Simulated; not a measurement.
# Formation energy of LaMg₃

```
CELL_PARAMETERS angstrom
0.00000 3.75029 3.75029
3.75029 0.00000 3.75029
3.75029 3.75029 0.00000
ATOMIC_POSITIONS crystal
La 0.00000 0.00000 0.00000
Mg 0.50000 0.50000 0.50000
Mg 0.25000 0.25000 0.25000
Mg 0.75000 0.75000 0.75000
```

The cell comes from a relaxation on PAW files under the same functional, begun from a database entry that needn't be the ground state.

All numbers are r²SCAN results (scalar-relativistic) from the program, with a Γ-centred 8×8×8 k mesh, Fermi–Dirac smearing of 0.05 eV, no spin polarisation. Methods: LAPW: all electrons, basis error target 0.5 meV/atom; PAW: frozen-core files, cutoff 500 eV; crystal datasets: all electrons, by PAW datasets that the program makes for each cell.

The elements are taken as La dhcp, Mg hcp, each relaxed on PAW files under the same functional and computed by the same method as the compound; zero-point and thermal terms are left out.

Spin–orbit coupling is left out, which matters for the heavy atoms. The PAW files were made under PBE.

Q: Give the formation energy by each method, with the residual pressure at this cell and the LAPW gap.

A: 

```csv
method,ΔE(formation) (eV/atom),P at this cell (GPa),gap (eV)
LAPW,-0.150,0.01,0.00
PAW,-0.150,0.01,–
crystal datasets,-0.150,0.01,–
```

Q: Give the LAPW value for one formula unit in kJ/mol.

A: -0.150 eV/atom × 4 atoms × 96.485 kJ/(mol·eV) = -57.9 kJ/mol, at zero temperature and without zero-point motion.

Cost: 3 timed runs behind this (inputs of 4 atoms) took 8.3 to 18 s of wall time each, on one thread of AMD EPYC 9R45 (Zen 5). Launch command: `dft run input.yaml --threads 1 --pin off --max-ram 3072MiB --backend cpu --events-out ev --progress --plain --runs-dir out`. The hosts were shared, and the program was a development build.
